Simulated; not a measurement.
## AlP: the effect of exact exchange

Crystal: AlP.

```
Al P
1.0
     3.11911    0.00000    0.00000
     0.00000    3.11911    0.00000
     0.00000    0.00000    3.11911
Al P
1 1
Cartesian
  0.0000 0.0000 0.0000
  1.5596 1.5596 1.5596
```

The cell was built by a generator and needn't be a form met in nature.

Alike in all runs:

- Program: an electronic-structure code
- Task: single point
- Functional: HSE06 form with a typed share of exact exchange
- Potentials or basis: built-in PAW
- Cutoff: 420 eV (not typed: the program's choice for these potentials)
- k mesh: 5 × 5 × 5
- Occupations: fermi-dirac, width 0.05 eV
- Spin: no spin polarisation

Problem. One run gave: pressure -3.1 GPa. Which exact exchange did it use?
A. 0.05
B. 0.4
C. 0.15
D. 0.2
E. 0.5

Solution. B.

```tsv
exact exchange	pressure (GPa)
0.05	-1.5
0.1	-1.8
0.15	-2.0
0.2	-2.1
0.25	-2.3
0.3	-2.5
0.4	-3.1
0.5	-3.7
```

Caveats: all runs use coarse meshes; the PAW data sets come from PBE, with cores solved anew for the run's functional, which leaves a small shift of forces and pressure; the thresholds are loose for stress.

Timing: 8 timed runs behind this (inputs of 2 atoms) took 4.8 to 16 s of wall time each (median 10 s), on one NVIDIA H100 GPU, with 2 threads of AMD EPYC 7R13 (Zen 3). The hosts were shared with other jobs. The program was a development build.
